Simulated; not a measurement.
Level of theory: DFT PBE, scalar-relativistic, plane waves, PAW. All cells share a 420 eV cutoff and Γ-centred k meshes spaced at most about 0.3 Å⁻¹ (about 0.25 or finer for metals, 2π included). No spin polarisation.

These are static total energies at zero pressure.

Two relaxed structures of Si₅C:

1.

Space group P2_1 (No. 4). a = 5.370 Å, b = 4.878 Å, c = 6.961 Å, α = 90.00°, β = 90.09°, γ = 90.00°
```
atom  site  symmetry       x       y       z
  Si    2a         1  0.9978  0.7617  0.5319
  Si    2a         1  0.8695  0.3896  0.1500
  Si    2a         1  0.9926  0.8815  0.1795
  Si    2a         1  0.5728  0.7020  0.6594
  Si    2a         1  0.5354  0.8258  0.1282
   C    2a         1  0.4843  0.9393  0.8673
```

2.

Space group P-6m2 (No. 187). a = 3.147 Å, b = 3.147 Å, c = 14.261 Å, α = 90.00°, β = 90.00°, γ = 120.00°
```json
{"atom": "Si", "site": "2h", "symmetry": "3m.", "x": "0.3333", "y": "0.6667", "z": "0.5820"}
{"atom": "Si", "site": "1c", "symmetry": "-6m2", "x": "0.3333", "y": "0.6667", "z": "0.0000"}
{"atom": "Si", "site": "2i", "symmetry": "3m.", "x": "0.6667", "y": "0.3333", "z": "0.6914"}
{"atom": "C", "site": "1e", "symmetry": "-6m2", "x": "0.6667", "y": "0.3333", "z": "0.0000"}
```

Task: Which is lower in energy, and by how much?

Result: Cell 1 is lower, by 159 meV/atom. Cell 1 has space group P2_1 (No. 4), 15.2 Å³/atom and no gap on its mesh; cell 2 has space group P-6m2 (No. 187), 20.4 Å³/atom and no gap. Counting Si atoms around C (those within 1.25 times the shortest such distance or 1.15 times the sum of covalent radii, 1.27 where that leaves under three), cell 1 has C 4 and cell 2 has C 3. Cell 1 holds Si–Si bonds in all directions (shortest 2.41 Å); cell 2 holds Si–Si nets (shortest 2.34 Å). Even the lower one lies +0.41 eV/atom against the reference forms of the elements (uncorrected), so neither is stable at this level. Origin: cell 1, invented, then shaken at random and relaxed again; cell 2, invented.

Weakly bound directions are ill-defined at this level, which has no dispersion term (P-6m2), and this can change margins and order among such cells. Cells relaxed within their symmetry can be saddle points.
